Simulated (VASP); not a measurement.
# Settings for BN: Bader charges

BN, F-43m (no. 216), 2 atoms in the cell. PBE, Bader analysis of the density; PAW potentials N, B (PBE set). VASP 6.6.1.

Wanted: Bader charges within 0.02 e; Bader volumes within 2 %.

Bader charges: positive where electrons are lost; found after the run by Yu and Trinkle's weights, with regions from AECCAR0 + AECCAR2 (from CHGCAR where LAECHG is off, as in the naive input) and electrons from CHGCAR.

POSCAR:
```
BN
1.0
    0.0000000000      1.8130010000      1.8130010000
    1.8130010000      0.0000000000      1.8130010000
    1.8130010000      1.8130010000      0.0000000000
N B
1 1
Direct
    0.2500000000      0.2500000000      0.2500000000
    0.0000000000      0.0000000000      0.0000000000
```

The series start from Fine FFT grid: 40 × 40 × 40; Cutoff ENCUT (eV): 500; k mesh: 10 × 10 × 10; PREC: Accurate. Each series keeps the choices made before it, and each single choice may use up half of a tolerance.

## Fine FFT grid

| Fine FFT grid | Bader charges, largest deviation (e) | Bader volumes, largest deviation against the largest value | SCF iterations | Time (s) |
|---|---|---|---|---|
| 24 × 24 × 24 | 0.063 | 1.4 % | 12 | 1.7 |
| 30 × 30 × 30 | 0.041 | 0.94 % | 12 | 1.9 |
| 40 × 40 × 40 | 0.022 | 0.54 % | 12 | 1.9 |
| 60 × 60 × 60 | 0.007 | 0.18 % | 12 | 2.7 |
| 84 × 84 × 84 (reference) | 0.000 | 0 % | 12 | 4.6 |

Chosen: 60 × 60 × 60, the loosest value from which every tighter one stays within half of the tolerance.

## Cutoff ENCUT (eV)

| Cutoff ENCUT (eV) | Bader charges, largest deviation (e) | Bader volumes, largest deviation against the largest value | SCF iterations | Time (s) |
|---|---|---|---|---|
| 300 | 0.088 | 1.8 % | 12 | 2.2 |
| 400 | 0.001 | 0.21 % | 12 | 2.7 |
| 500 | 0.002 | 0.0097 % | 12 | 2.7 |
| 700 (reference) | 0.000 | 0 % | 12 | 3.8 |

Chosen: 400.

## k mesh

| k mesh | Bader charges, largest deviation (e) | Bader volumes, largest deviation against the largest value | SCF iterations | Time (s) |
|---|---|---|---|---|
| 5 × 5 × 5 | 0.001 | 0.039 % | 12 | 2.0 |
| 7 × 7 × 7 | 0.000 | 0.0097 % | 12 | 2.2 |
| 10 × 10 × 10 | 0.000 | 0.0097 % | 12 | 2.7 |
| 13 × 13 × 13 (reference) | 0.000 | 0 % | 12 | 3.7 |

Chosen: 5 × 5 × 5.

## PREC

| PREC | Bader charges, largest deviation (e) | Bader volumes, largest deviation against the largest value | SCF iterations | Time (s) |
|---|---|---|---|---|
| Accurate | 0.000 | 0 % | 12 | 2.0 |
| Normal | 0.001 | 0.019 % | 12 | 2.0 |

Chosen: Accurate; no other choice that stays within half of the tolerance saves 30 % of the time.

## All choices together

| Input | Bader charges, largest deviation (e) | Bader volumes, largest deviation against the largest value |
|---|---|---|
| pseudo valence density as the reference, default grid (naive) | 0.821 | 16 % |
| chosen settings | 0.005 | 0.068 % |
| reference settings throughout | 0.000 | 0 % |

The tolerance is met.

Values of the reference run: Bader charges: -2.179, 2.179 e; Bader volumes: 10.27, 1.646 Å³.

## The input

INCAR:
```
PREC = Accurate
ENCUT = 400
EDIFF = 1E-6
ISMEAR = 0
SIGMA = 0.02
LASPH = True
LREAL = False
ALGO = Normal
NELM = 120
LWAVE = False
LCHARG = True
NBANDS = 11
KPAR = 2
GGA = PE
LAECHG = True
LORBIT = 11
NGXF = 60
NGYF = 60
NGZF = 60
```

KPOINTS:
```
Automatic mesh
0
Gamma
  5 5 5
  0 0 0
```

Commands:
```
cat potpaw_PBE.64/N/POTCAR potpaw_PBE.64/B/POTCAR > POTCAR
mpirun -np 2 vasp_std > vasp.out
# then, outside VASP: Bader regions from AECCAR0 + AECCAR2, electrons from CHGCAR
```

Limits: the charges usually drift with the spacing of the fine grid, so the finest grid run can still be off by some thousandths to hundredths of an electron.

The chosen input took VASP 6.6.1 2.0 s on 2 cores (AMD EPYC 9R45 (Zen 5)), a shared host.

## An input that fails: density file switched off

It ends without the result that was asked for.

Changes against the starting input:
```
- LCHARG = True
+ LCHARG = False
```
